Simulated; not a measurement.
## Band gap of InGa3P4 (ordered model alloy, started on the GaP lattice) (Amm2) from density functionals to GW

Aim: the gap of InGa3P4 (ordered model alloy, started on the GaP lattice) (Amm2) at several levels of theory on one structure, with the time that each takes.

Calculated with an electronic-structure code; density functionals, hybrids and G0W0, plane waves, PAW.

### Step 1. The structure

Symmetry: Amm2, No. 38, orthorhombic system. Conventional cell: a = 3.885 Å, b = 7.784 Å, c = 11.023 Å, α = 90.00°, β = 90.00°, γ = 90.00°. Ga has 4 P at 2.32 to 2.38 Å nearest. Ga has 4 P at 2.35 to 2.38 Å nearest. Nearest to In lie 4 P at 2.46 to 2.48 Å. Nearest to P lie 3 Ga at 2.35 Å and 1 In at 2.48 Å. Nearest to P lie 4 Ga at 2.38 Å. Nearest to P lie 2 Ga at 2.32 Å and 2 In at 2.46 Å. It derives from GaP. Farther neighbours are not listed.

The structure was relaxed with LDA. The runs that relaxed it are not among those shown.

The logs state that the PAW files were generated under PBE.

### Step 2. LDA on the 4×4×4 mesh

Levels along a band path and on the mesh show where this functional puts the band edges.

This step: DFT, LDA, plane waves, PAW; PAW set soft_1.

Contents of input.yaml:

```yaml
crystal:
  lattice:
    - [0.0, 5.5041785855, -5.5041785855]
    - [5.511347059, 5.4993353408, -0.0048432447]
    - [5.511347059, 0.0048432447, -5.4993353408]
  atoms:
    - { symbol: Ga, position: [-0.0004281743, 0.0001103574, 0.0001103574] }
    - { symbol: Ga, position: [0.0002353196, 0.4997646804, -0.0002353196] }
    - { symbol: In, position: [0.500677959, 0.499322041, -0.000677959] }
    - { symbol: Ga, position: [0.5002074596, 0.0001103574, 0.0001103574] }
    - { symbol: Ga, position: [-0.0004281743, 0.5001103574, 0.5001103574] }
    - { symbol: Ga, position: [0.0002353196, -0.0002353196, 0.4997646804] }
    - { symbol: In, position: [0.500677959, -0.000677959, 0.499322041] }
    - { symbol: Ga, position: [0.5002074596, 0.5001103574, 0.5001103574] }
    - { symbol: P, position: [0.8903325798, 0.3698420552, 0.8698420552] }
    - { symbol: P, position: [0.8750365725, 0.8749634275, 0.8749634275] }
    - { symbol: P, position: [0.363954974, 0.886045026, 0.886045026] }
    - { symbol: P, position: [0.3699833098, 0.3698420552, 0.8698420552] }
    - { symbol: P, position: [0.8903325798, 0.8698420552, 0.3698420552] }
    - { symbol: P, position: [0.8750365725, 0.3749634275, 0.3749634275] }
    - { symbol: P, position: [0.363954974, 0.386045026, 0.386045026] }
    - { symbol: P, position: [0.3699833098, 0.8698420552, 0.3698420552] }
kpoints:
  mp_grid: { grid: [4, 4, 4] }
  band_path:
    path:
      - [[0.0, 0.0, 0.0], [0.5, 0.0, 0.0]]
      - [[0.0, 0.5, 0.0], [0.0, 0.0, 0.0], [0.0, 0.0, 0.5]]
      - [[0.5, 0.5, 0.5], [0.0, 0.0, 0.0]]
    npoints: 10
hamiltonian:
  xc: lda
  pseudopotentials: { kind: paw, paw: { folder: soft_1 }, xc_functional: pbe }
scf:
  occupations: { method: fermi_dirac, width: 0.02 }
  n_extra_bands: 9
output:
  eigenvalues: true
  write_density: true
  write_potential: true
  elf: true
  volumetric_format: npy
```

The run is started by

```bash
dft run input.yaml --threads 4 --pin off --max-ram 17510MiB --backend cpu --events-out ev --progress --plain --runs-dir out
```

Numbers of over 12 decimals in the logs are rounded to 6 here.

What it wrote:

```text
scf.n_extra_bands = 9 over 72 filled bands (N_el = 144.0): the run solves 81 bands
Engine: dft, aarch64-unknown-linux-gnu
Pseudopotentials: kind: paw
Pseudopotential: Ga, paw, valence charge 13, recommended cutoff 420 eV (normal), soft_1/Ga.paw
Pseudopotential: In, paw, valence charge 13, recommended cutoff 420 eV (normal), soft_1/In.paw
Pseudopotential: P, paw, valence charge 5, recommended cutoff 420 eV (normal), soft_1/P.paw
Functional definition: SPW92
  exchange = slater_x
  correlation = pw_c
Crystal: 16 atoms, lattice volume = 333.356 Å³
Basis set: ecut = 420 eV, 6443 PW (Γ)
Bands: 81, of which v1, the nominal top of the filled ones, is band 72 counted from 1 (71 counted from 0)
Symmetry: 8 space group operations
Space group: Amm2 (ITA 38), of the structure as read, at distance tolerance 6.9e-5 Å
k-points: 18 of 64 (time reversal used)
Non-local potential: Ga, projectors of the file, l = 0: 2, l = 1: 2, l = 2: 3, l = 3: 1
Non-local potential: In, projectors of the file, l = 0: 2, l = 1: 2, l = 2: 2, l = 3: 1
Non-local potential: P, projectors of the file, l = 0: 2, l = 1: 2, l = 2: 1
PAW form: soft (Blöchl's): semilocal exchange-correlation on the pseudo side does not see the compensation charge
PAW frozen core: Ga, regenerated for the run's functional, and the local potential with it (the file was generated under x = pbe(κ = 0.804, μ = 0.219515), c = pbe(β = 0.066725))
PAW frozen core: In, regenerated for the run's functional, and the local potential with it (the file was generated under x = pbe(κ = 0.804, μ = 0.219515), c = pbe(β = 0.066725))
PAW frozen core: P, regenerated for the run's functional, and the local potential with it (the file was generated under x = pbe(κ = 0.804, μ = 0.219515), c = pbe(β = 0.066725))
PAW one-centre angular grid: Ga, 590 points (default); XC on 64 Gauss nodes
PAW one-centre angular grid: In, 590 points (default); XC on 64 Gauss nodes
PAW one-centre angular grid: P, 110 points (default); XC on 64 Gauss nodes
Initial density: superposition of atomic densities (chi_scale 0.1, normalization cell, long waves kept (reshape's long-wave potential 0.02 eV rms))
Initial wavefunctions: pseudopotential atomic-orbital guess
Functional: x = slater, c = lda
SCF iter   1: F=—  HF=-38971.097869 eV  |F-HF|=—  |Δ(HF+E_count)|=         —  Δρ=4.15e-2  dr2=5.68e0  ethr=3.10e-3  ⟨swp⟩=9.3  Hψ=6819  notcnv=0
preconditioner: auto → Resta (q_TF=auto, 2.372 Å⁻¹)  ε∞=4.5  [insulator: Δε(μ)=1.430 eV  Ē_g=12.969 eV  σ=0.020 eV  W_gap=1.00  n_scr=64 (ndim 8)  ℏωp=24.4 eV  f_vac=0.000  D(μ)=0.00/eV (n_scr^D=0)  ε∞_Penn≈4.5]
SCF iter   2: F=—  HF=-38969.797630 eV  |F-HF|=—  |Δ(HF+E_count)|=    1.30e0  Δρ=2.36e-2  dr2=1.53e0  ethr=3.10e-3  ⟨swp⟩=2.4  Hψ=2183  notcnv=0  defer=55
SCF iter   3: F=—  HF=-38969.483829 eV  |F-HF|=—  |Δ(HF+E_count)|=   3.14e-1  Δρ=5.27e-3  dr2=9.64e-2  ethr=1.06e-3  ⟨swp⟩=3.1  Hψ=2988  notcnv=0  defer=55
SCF iter   4: F=—  HF=-38969.405923 eV  |F-HF|=—  |Δ(HF+E_count)|=   7.79e-2  Δρ=2.22e-3  dr2=2.12e-2  ethr=6.70e-5  ⟨swp⟩=3.3  Hψ=2916  notcnv=0  defer=55
SCF iter   5: F=—  HF=-38969.400451 eV  |F-HF|=—  |Δ(HF+E_count)|=   5.47e-3  Δρ=8.10e-4  dr2=2.60e-3  ethr=1.47e-5  ⟨swp⟩=2.0  Hψ=2805  notcnv=0  defer=55
SCF iter   6: F=—  HF=-38969.401268 eV  |F-HF|=—  |Δ(HF+E_count)|=   8.17e-4  Δρ=2.35e-4  dr2=1.62e-4  ethr=1.80e-6  ⟨swp⟩=3.2  Hψ=2770  notcnv=0  defer=55
SCF iter   7: F=—  HF=-38969.401244 eV  |F-HF|=—  |Δ(HF+E_count)|=   2.35e-5  Δρ=3.66e-5  dr2=3.25e-6  ethr=1.13e-7  ⟨swp⟩=2.0  Hψ=2159  notcnv=0  defer=55
SCF iter   8: F=—  HF=-38969.401207 eV  |F-HF|=—  |Δ(HF+E_count)|=   3.75e-5  Δρ=1.73e-5  dr2=7.04e-7  ethr=2.25e-9  ⟨swp⟩=2.4  Hψ=2775  notcnv=0  defer=55
SCF iter   9: F=—  HF=-38969.401207 eV  |F-HF|=—  |Δ(HF+E_count)|=   1.15e-7  Δρ=9.58e-6  dr2=2.23e-7  ethr=4.89e-10  ⟨swp⟩=2.0  Hψ=2699  notcnv=0  defer=55
SCF iter  10: F=-38969.401207 eV  HF=-38969.401207 eV  |F-HF|=1.65e-8  |Δ(HF+E_count)|=   7.08e-8  Δρ=2.97e-6  dr2=3.85e-8  ethr=6.94e-11  ⟨swp⟩=12.9  Hψ=5592  notcnv=0
SCF 1 converged in 10 iterations: F = -38969.401207 eV  dr2 = 3.85e-8
[...]
NSCF: frozen V_eff on 43 k-points
SCF converged after 10 iterations
Free energy (F): -38969.401207 eV
Harris-Foulkes:  -38969.401207 eV  (|F-HF|=1.65e-8)
Internal energy: -38969.401207 eV  (E = F + TS)
E sigma→0 (E₀):  -38969.401207 eV
Fermi energy:    7.831866 eV
--- Per-component energies (eV) ---
  E_band       = -455.974604
  E_kinetic    = 1671.151820
  E_local      = -12650.366734  (includes V_loc(G=0)·N_el)
  E_nonlocal   = 383.809968
  E_hartree    = 7121.780226
  E_xc         = -1243.538545
  E_vxc        = -1014.519536  (∫ρ·V_xc dr)
  E_paw        = -23869.345058  (= ΣΔE_a)
  E_vpaw       = -3089.606313  (= ΣTr[D̂ρ^β])
  E_aug_tail   = -0.001312  (compensation charges beyond the density's cutoff)
  E_ewald      = -10394.770341
  E_core_change = 11.878770  (= ΣΔE_core)
  E_smearing   = -0.000000  (= −TS)
  E_closure    = -0.000000  (closes the sum)
  Σ components = -38969.401207   (vs F -38969.401207, Δ=0.00e0)
--- Band table (eV; the first three rows and the last of 18) ---
  k-point 0: bands = [... 68 lower, 6.2849, 7.1887, 7.2058, 7.3089, 8.3566, 8.4019, 8.5980, 8.6388, ... 5 higher]
  k-point 1: bands = [... 68 lower, 6.2316, 6.2776, 6.9967, 7.0194, 8.6407, 8.8891, 8.9832, 9.0633, ... 5 higher]
  k-point 2: bands = [... 68 lower, 6.5672, 6.5672, 6.5796, 6.5796, 8.9974, 8.9974, 9.4437, 9.4437, ... 5 higher]
  k-point 17: bands = [... 68 lower, 5.8628, 5.8628, 6.0657, 6.0657, 10.1541, 10.1541, 10.3958, 10.3958, ... 5 higher]
```

The job ended after 38 s (4 threads of Arm Neoverse V1, shared host; peak memory 1.5 GiB; 2.5 min of CPU time).

This step gave:

```
filled bands         : 72
gap                  : 1.048 eV
valence top at       : Γ
conduction bottom at : Γ
least direct gap     : 1.048 eV
```

Over mesh and path the gap is 1.048 eV, in a supercell, where edges may be folded.

### Step 3. LDA+SOC on the 4×4×4 mesh

This run has two-component orbitals with spin-orbit coupling.

This step: DFT, LDA with spin-orbit coupling, plane waves, PAW; PAW set soft_1.

Changes to input.yaml since step 2:

```diff
@@ -26,17 +26,18 @@
     path:
-      - [[0.0, 0.0, 0.0], [0.5, 0.0, 0.0]]
-      - [[0.0, 0.5, 0.0], [0.0, 0.0, 0.0], [0.0, 0.0, 0.5]]
-      - [[0.5, 0.5, 0.5], [0.0, 0.0, 0.0]]
-    npoints: 10
+      - [0.0, 0.0, 0.0]
+      - [0.5, 0.0, 0.0]
+      - [0.0, 0.5, 0.0]
+      - [0.0, 0.0, 0.5]
+      - [0.5, 0.5, 0.5]
+    npoints: 1
 hamiltonian:
   xc: lda
-  pseudopotentials: { kind: paw, paw: { folder: soft_1 }, xc_functional: pbe }
+  pseudopotentials: { kind: paw_fr, paw: { folder: soft_1 }, xc_functional: pbe }
 scf:
   occupations: { method: fermi_dirac, width: 0.02 }
-  n_extra_bands: 9
+  n_extra_bands: 18
+magnetization:
+  noncollinear: true
+  spin_orbit: true
 output:
   eigenvalues: true
-  write_density: true
-  write_potential: true
-  elf: true
-  volumetric_format: npy
```

What it wrote:

```text
[...]
non-collinear run that drives no moment, with spin-orbit: no starting moment large enough to seed its density (crystal.atoms[].spin), no starting occupations that ask for one, no magnetisation constraint and no magnetic field, so the semilocal B_xc is pinned to zero
Crystal: 16 atoms, lattice volume = 333.356 Å³
Basis set: ecut = 420 eV, 6443 PW (Γ)
Bands: 162, of which v1, the nominal top of the filled ones, is band 144 counted from 1 (143 counted from 0)
Symmetry: 8 space group operations + 8 with time reversal
[...]
k-points: 18 of 64 (time reversal used)
Projection manifold: j_resolved (fully-relativistic pseudo-atomic orbitals)
[...]
site 7: m = (+0.0000, +0.0000, +0.0000) μB, |m| = 0.0000 μB  (R = 0.96 Å)
[...]
site 12: m = (+0.0000, +0.0000, +0.0000) μB, |m| = 0.0000 μB  (R = 0.97 Å)
  site 13: m = (+0.0000, +0.0000, +0.0000) μB, |m| = 0.0000 μB  (R = 0.98 Å)
  site 14: m = (+0.0000, +0.0000, +0.0000) μB, |m| = 0.0000 μB  (R = 0.96 Å)
  site 15: m = (+0.0000, +0.0000, +0.0000) μB, |m| = 0.0000 μB  (R = 0.97 Å)
Free energy (F): -38973.557752 eV
[...]
Internal energy: -38973.557752 eV  (E = F + TS)
E sigma→0 (E₀):  -38973.557752 eV
Fermi energy:    7.838615 eV
[...]
--- Band table (eV; the first three rows and the last of 18) ---
  k-point 0: bands = [... 140 lower, 7.2319, 7.2319, 7.3228, 7.3228, 8.3563, 8.3563, 8.4012, 8.4012, ... 14 higher]
  k-point 1: bands = [... 140 lower, 6.9652, 6.9659, 7.0435, 7.0495, 8.6399, 8.6400, 8.8877, 8.8893, ... 14 higher]
  k-point 2: bands = [... 140 lower, 6.6116, 6.6116, 6.6197, 6.6197, 8.9961, 8.9961, 8.9963, 8.9963, ... 14 higher]
  k-point 17: bands = [... 140 lower, 6.0328, 6.0328, 6.0989, 6.0989, 10.1486, 10.1486, 10.1561, 10.1561, ... 14 higher]
[key lines of the parts left out:]
SCF converged after 10 iterations
Magnetization: |M| = 0.0000 μB,  M = (+0.0000, +0.0000, +0.0000) μB
```

Wall time 3.6 min (4 threads); peak memory 4.7 GiB.

This step gave:

* gap: 1.034 eV
* valence top at: Γ
* conduction bottom at: Γ
* least direct gap: 1.034 eV

Over mesh and listed points the gap is 1.034 eV, in a supercell, where edges may be folded. LDA+SOC against LDA: 1.034 − 1.048 = −0.014 eV, with the same mesh, set of files (read in its fully relativistic form for the spin-orbit run) and cutoff, and both edges at the same k points. The spin-orbit run sees mesh and listed points alone, so its gap is an upper bound: the coupling can move an edge off these points, the more so as this crystal has no centre of inversion, and the change over the zone, its sign included where it is small, is not known.

### Step 4. r2SCAN on the 4×4×4 mesh

r2SCAN is a meta-GGA: it depends on the kinetic-energy density as well as on the density and its gradient.

This step: DFT, r2SCAN, plane waves, PAW; PAW set soft_1.

Changes to input.yaml since step 3:

```diff
@@ -33,11 +33,12 @@
 hamiltonian:
-  xc: lda
-  pseudopotentials: { kind: paw_fr, paw: { folder: soft_1 }, xc_functional: pbe }
+  xc: r2scan
+  pseudopotentials: { kind: paw, paw: { folder: soft_1 } }
 scf:
-  occupations: { method: fermi_dirac, width: 0.02 }
-  n_extra_bands: 18
-magnetization:
-  noncollinear: true
-  spin_orbit: true
+  occupations: { method: fixed }
+  n_extra_bands: 9
 output:
   eigenvalues: true
+  write_density: true
+  write_potential: true
+  elf: true
+  volumetric_format: npy
```

What it wrote:

```text
[...]
Crystal: 16 atoms, lattice volume = 333.356 Å³
Basis set: ecut = 500 eV, 8409 PW (Γ), exchange–correlation on 240×240×240 points (64 copies of the dense FFT grid, shifted against one another)
Bands: 81, of which v1, the nominal top of the filled ones, is band 72 counted from 1 (71 counted from 0)
Symmetry: 8 space group operations
[...]
k-points: 18 of 64 (time reversal used)
[...]
--- Band table (eV; the first three rows and the last of 18) ---
  k-point 0: bands = [... 68 lower, 6.3294, 7.2691, 7.2827, 7.3819, 8.9354, 9.0197, 9.1612, 9.1632, ... 5 higher]
  k-point 1: bands = [... 68 lower, 6.2721, 6.3224, 7.0636, 7.0890, 9.1843, 9.3807, 9.4551, 9.6118, ... 5 higher]
  k-point 2: bands = [... 68 lower, 6.6215, 6.6215, 6.6345, 6.6345, 9.5741, 9.5741, 9.9533, 9.9533, ... 5 higher]
  k-point 17: bands = [... 68 lower, 5.9049, 5.9049, 6.1215, 6.1215, 10.6435, 10.6435, 10.8904, 10.8904, ... 5 higher]
[key lines of the parts left out:]
SCF converged after 10 iterations
Free energy (F): -40045.941268 eV
Fermi energy:    7.381909 eV
```

It took 37 s on 4 threads; peak memory 1.9 GiB; 2.4 min of CPU time.

Numbers from this step:

| Item | Value |
| --- | --- |
| gap | 1.554 eV |
| valence top at | Γ |
| conduction bottom at | Γ |
| least direct gap | 1.554 eV |

Over mesh and listed points the gap is 1.554 eV, in a supercell, where edges may be folded. r2SCAN against LDA: 1.554 − 1.048 = +0.506 eV. The runs also differ in plane-wave cutoff (420 eV and 500 eV), so how much of this comes from the functional alone is not known.

### Step 5. HSE06 on the 2×2×2 mesh

HSE06 mixes in a quarter of exact exchange at short range.

This step: DFT, HSE06, plane waves, PAW; PAW set soft_1.

Changes to input.yaml since step 4:

```diff
@@ -23,3 +23,3 @@
 kpoints:
-  mp_grid: { grid: [4, 4, 4] }
+  mp_grid: { grid: [2, 2, 2] }
   band_path:
@@ -33,3 +33,3 @@
 hamiltonian:
-  xc: r2scan
+  xc: hse06
   pseudopotentials: { kind: paw, paw: { folder: soft_1 } }
@@ -40,5 +40 @@
   eigenvalues: true
-  write_density: true
-  write_potential: true
-  elf: true
-  volumetric_format: npy
```

What it wrote:

```text
[...]
davidson cushion auto → on  (no smearing: the cushion is to keep the highest requested band from converging to the state above it; pin scf.eigensolver.cushion to override)
Crystal: 16 atoms, lattice volume = 333.356 Å³
Basis set: ecut = 420 eV, 6443 PW (Γ)
Bands: 81, of which v1, the nominal top of the filled ones, is band 72 counted from 1 (71 counted from 0)
Symmetry: 8 space group operations
[...]
k-points: 5 of 8
[...]
Fermi energy:    7.143861 eV
[...]
--- Band table (eV; the first three rows and the last of 5) ---
  k-point 0: bands = [... 68 lower, 6.0466, 7.0323, 7.0451, 7.1439, 9.1369, 9.2312, 9.3131, 9.3990, ... 5 higher]
  k-point 1: bands = [... 68 lower, 6.3633, 6.3633, 6.3753, 6.3753, 9.8442, 9.8442, 10.1774, 10.1774, ... 5 higher]
  k-point 2: bands = [... 68 lower, 5.5457, 5.5515, 5.9338, 6.1276, 9.9073, 9.9952, 10.7690, 10.7882, ... 5 higher]
  k-point 4: bands = [... 68 lower, 5.7177, 5.7177, 5.9158, 5.9158, 9.9495, 9.9495, 10.9931, 10.9931, ... 5 higher]
[key lines of the parts left out:]
Free energy (F): -39959.324440 eV
```

Wall time 1.9 min (4 threads); peak memory 3.4 GiB.

Numbers from this step:

```yaml
gap: 1.993 eV
valence_top_at: Γ
conduction_bottom_at: Γ
least_direct_gap: 1.993 eV
exact_exchange_fraction: 0.25
```

Over mesh and listed points the gap is 1.993 eV, in a supercell, where edges may be folded. HSE06 against LDA: 1.993 − 1.048 = +0.945 eV. The runs also differ in mesh (4×4×4 and 2×2×2), so how much of this comes from the functional alone is not known.

(Part 1 of 2 ends here.)

[Paths, hosts, dates, memory and timing lines, banners, echoed tables and standing remarks are left out of the program output.]

[Logs are printed without paths, hosts, clocks, repeated set-up lines and the standing remarks that a program may print on its own settings, such as how far it seeks lower states.]

[Runs of the session that timed out or met a known fault of the program may be left out.]

[Cells called generated may have been cut or substituted from an entry of the Crystallography Open Database or the Materials Project.]

[Hosts, paths, dates, database ids (printed as entryN), source tags and the programs' standing remarks are cut or masked in the printed files.]

[Where an RPA ε∞ is given, it is that of the G0W0 mesh and is not shown converged in it. Names of k-points follow the symmetry that the program found, which can be lower than the space group named. Band edges on a path are those of the sampled points; other points can move an edge, and change direct to indirect where valleys lie close.]

[Hybrid gaps are those of their k-mesh and are not shown converged in it.]
